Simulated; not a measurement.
input.yaml

```yaml
crystal:
  lattice:
    - [-1.3829513651, 1.3829513651, 1.3829513651]
    - [1.3829513651, -1.3829513651, 1.3829513651]
    - [1.3829513651, 1.3829513651, -1.3829513651]
  atoms:
    - { symbol: Co, position: [0.0, 0.0, 0.0] }
hamiltonian:
  xc: pbe
  pseudopotentials:
    kind: paw
    paw:
      Co: "pseudopotentials/Co.paw"
basis:
  ecutwfc: 420
  fft_grid_basis: typed
kpoints:
  mp_grid: { grid: [26, 26, 26], shift: [0, 0, 0] }
magnetization:
  spin_polarized: false
scf:
  occupations: { method: fermi_dirac, width: 0.1 }
output:
  stress: true
```

Output

```
Engine: dft, x86_64-unknown-linux-gnu
Pseudopotentials: kind: paw
Pseudopotential: Co, paw, valence charge 17, recommended cutoff 420 eV (normal) 
Functional definition: PBE
  parameter kappa = 0.804
  parameter beta = 0.06672455060314922
  exchange = pbe_x(kappa = kappa, mu = beta*pi^2/3)
  correlation = pbe_c(beta = beta)
Crystal: 1 atoms, lattice volume = 10.580 Å³
Basis set: ecut = 420 eV, 201 PW (Γ)
Bands: 13, of which v1, the nominal top of the filled ones, is band 9 counted from 1 (8 counted from 0)
Symmetry: 48 space group operations
Space group: Im-3m (ITA 229), of the structure as read, at distance tolerance 2.2e-5 Å
k-points: 511 of 17576
Non-local potential: Co, projectors of the file, l = 0: 3, l = 1: 2, l = 2: 3, l = 3: 1
PAW form: soft (Blöchl's): semilocal exchange-correlation on the pseudo side does not see the compensation charge
PAW one-centre angular grid: Co, 590 points (default); XC on 64 Gauss nodes
Initial density: superposition of atomic densities (neutral atoms: chi_scale 0, normalization atom), corrected by the library's trained network
Initial wavefunctions: pseudopotential atomic-orbital guess
Functional: x = pbe(κ = 0.804, μ = 0.2195149727645171), c = pbe(β = 0.06672455060314922)
SCF iter   1: F=—  HF=-5125.765423 eV  |F-HF|=—  |Δ(HF+E_count)|=         —  Δρ=3.29e-3  dr2=2.10e-4  ethr=1.77e-3  ⟨swp⟩=5.1  Hψ=33312  notcnv=0
SCF iter   2: F=—  HF=-5125.765590 eV  |F-HF|=—  |Δ(HF+E_count)|=   1.67e-4  Δρ=1.52e-3  dr2=3.41e-5  ethr=1.24e-6  ⟨swp⟩=2.2  Hψ=15197  notcnv=0
SCF iter   3: F=—  HF=-5125.765585 eV  |F-HF|=—  |Δ(HF+E_count)|=   5.53e-6  Δρ=2.32e-4  dr2=2.15e-6  ethr=2.01e-7  ⟨swp⟩=2.0  Hψ=9057  notcnv=0
iter 4 did not close the SCF: its close was put off for the readings that it lacked (scf_convergence_deferred on its scf_iter line)
SCF iter   4: F=-5125.765585 eV  HF=-5125.765585 eV  |F-HF|=1.07e-8  |Δ(HF+E_count)|=   1.48e-7  Δρ=3.12e-5  dr2=4.37e-8  ethr=1.26e-8  ⟨swp⟩=2.3  Hψ=9624  notcnv=0
iter 5 did not close the SCF: its close was put off for the readings that it lacked (scf_convergence_deferred on its scf_iter line)
SCF iter   5: F=-5125.765585 eV  HF=-5125.765585 eV  |F-HF|=4.43e-10  |Δ(HF+E_count)|=   1.51e-8  Δρ=7.24e-6  dr2=1.87e-9  ethr=2.57e-10  ⟨swp⟩=1.6  Hψ=7864  notcnv=0
SCF iter   6: F=-5125.765585 eV  HF=-5125.765585 eV  |F-HF|=1.09e-11  |Δ(HF+E_count)|=  2.12e-10  Δρ=1.25e-6  dr2=3.53e-11  ethr=1.10e-11  ⟨swp⟩=1.4  Hψ=19851  notcnv=0
SCF 1 converged in 6 iterations: F = -5125.765585 eV  dr2 = 3.53e-11
SCF converged after 6 iterations
Free energy (F): -5125.765585 eV
Harris-Foulkes:  -5125.765585 eV  (|F-HF|=1.09e-11)
Internal energy: -5125.653656 eV  (E = F + TS)
E sigma→0 (E₀):  -5125.709620 eV
Entropy (-TS):   -0.111929 eV (-111.929 meV/atom)
Fermi energy:    19.117281 eV
--- Per-component energies (eV) ---
  E_band       = -233.699607
  E_kinetic    = 454.774321
  E_local      = -2796.926262  (includes V_loc(G=0)·N_el)
  E_nonlocal   = 454.288720
  E_hartree    = 1174.194653
  E_xc         = -159.193754
  E_vxc        = -205.455482  (∫ρ·V_xc dr)
  E_paw        = -1515.048557  (= ΣΔE_a)
  E_vpaw       = -488.770546  (= ΣTr[D̂ρ^β])
  E_aug_tail   = 0.000112  (compensation charges beyond the density's cutoff)
  E_ewald      = -2737.742888
  E_smearing   = -0.111929  (= −TS)
  E_closure    = 0.000000  (closes the sum)
  Σ components = -5125.765585   (vs F -5125.765585, Δ=0.00e0)
--- Stress (GPa, compression-positive) ---
       -0.032706       0.000000      -0.000000
       -0.000000      -0.032706      -0.000000
        0.000000      -0.000000      -0.032706
  P = ⅓ Tr σ = -0.0327 GPa (-0.327 kbar)
```

The PBE equation of state behind this took 11 s of wall time on one thread (processor not recorded). The program was a development build.
